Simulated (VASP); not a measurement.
A VASP 6.6.1 single-point calculation on SrSnO3

INCAR

```
ENCUT = 520
GGA = PS
NSW = 0
IBRION = -1
ISMEAR = 0
EDIFF = 1E-7
LREAL = .FALSE.
SIGMA = 0.01
PREC = Accurate
LWAVE = .FALSE.
ISIF = 2
NELM = 84
NBANDS = 29
LASPH = .TRUE.
NELECT = 41.9
LCHARG = .FALSE.
```

KPOINTS

```
KPOINTS created by Atomic Simulation Environment
0
Gamma
6 6 6
0 0 0
```

POSCAR

```
Sr Sn O
 1.0000000000000000
     4.0599181135998306   -0.0000000000000000    0.0000000000000000
    -0.0000000000000000    4.0599181135998306    0.0000000000000000
     0.0000000000000000   -0.0000000000000000    4.0599181135998306
 Sr  Sn  O
   1   1   3
Cartesian
  0.0000000000000000  0.0000000000000000 -0.0000000000000000
  2.0299590567999153  2.0299590567999153  2.0299590567999153
  2.0299590567999153  2.0299590567999153  0.0000000000000000
  2.0299590567999153 -0.0000000000000000  2.0299590567999153
  0.0000000000000000  2.0299590567999153  2.0299590567999153
```

The recommended PBE PAW datasets give the neutral cell 42 valence electrons.

Command

```
mpirun -np 1 vasp_std
```

Problem. Predict the outcome of this run.

Solution. It converged. Results: pressure -1.6 GPa.

OSZICAR

```
N       E                     dE             d eps       ncg     rms          rms(c)
DAV:   1     0.442344653681E+03    0.44234E+03   -0.20841E+04  1223   0.192E+03
DAV:   2     0.100152804329E+02   -0.43233E+03   -0.40936E+03  1339   0.503E+02
DAV:   3    -0.354513171526E+02   -0.45467E+02   -0.44869E+02  1322   0.149E+02
DAV:   4    -0.373218273526E+02   -0.18705E+01   -0.18605E+01  1662   0.295E+01
DAV:   5    -0.373808283592E+02   -0.59001E-01   -0.58928E-01  1645   0.444E+00    0.159E+01
DAV:   6    -0.334730854351E+02    0.39077E+01   -0.15108E+01  1568   0.500E+01    0.113E+01
DAV:   7    -0.334995318992E+02   -0.26446E-01   -0.13638E+00  1339   0.623E+00    0.737E+00
DAV:   8    -0.334688479134E+02    0.30684E-01   -0.32489E-01  1368   0.388E+00    0.117E+00
DAV:   9    -0.334497893759E+02    0.19059E-01   -0.88910E-02  1663   0.270E+00    0.208E-01
DAV:  10    -0.334504727182E+02   -0.68334E-03   -0.50595E-03  1412   0.493E-01    0.821E-02
DAV:  11    -0.334505653345E+02   -0.92616E-04   -0.17732E-04  1762   0.852E-02    0.338E-02
DAV:  12    -0.334505731142E+02   -0.77797E-05   -0.12596E-05  1624   0.304E-02    0.115E-02
DAV:  13    -0.334505726684E+02    0.44575E-06   -0.67870E-06  1663   0.174E-02    0.575E-03
DAV:  14    -0.334505720547E+02    0.61374E-06   -0.13151E-06  1595   0.847E-03    0.202E-03
DAV:  15    -0.334505720947E+02   -0.40050E-07   -0.52559E-08   868   0.154E-03
   1 F= -.33450572E+02 E0= -.33450504E+02  d E =-.137040E-03
```

Standard output (part)

```
POSCAR found type information on POSCAR SrSnO
 POSCAR found :  3 types and       5 ions
 LDA part: xc-table for (Slater+PW92), standard interpolation
 POSCAR, INCAR and KPOINTS ok, starting setup
 WAVECAR not read
 entering main loop
 the old and the new charge density differ
    0.159E+01
```

The cell is charged and sits in a uniform background.

On sound settings PBEsol gives a gap of 1.34 eV on its mesh and a pressure of 0.5 GPa for the intended cell.

Cost: the VASP run behind this (5 atoms in its input) took 34 s of wall time on one MPI rank of Intel Xeon Platinum 8488C. The host was shared with other jobs, which can slow a run.
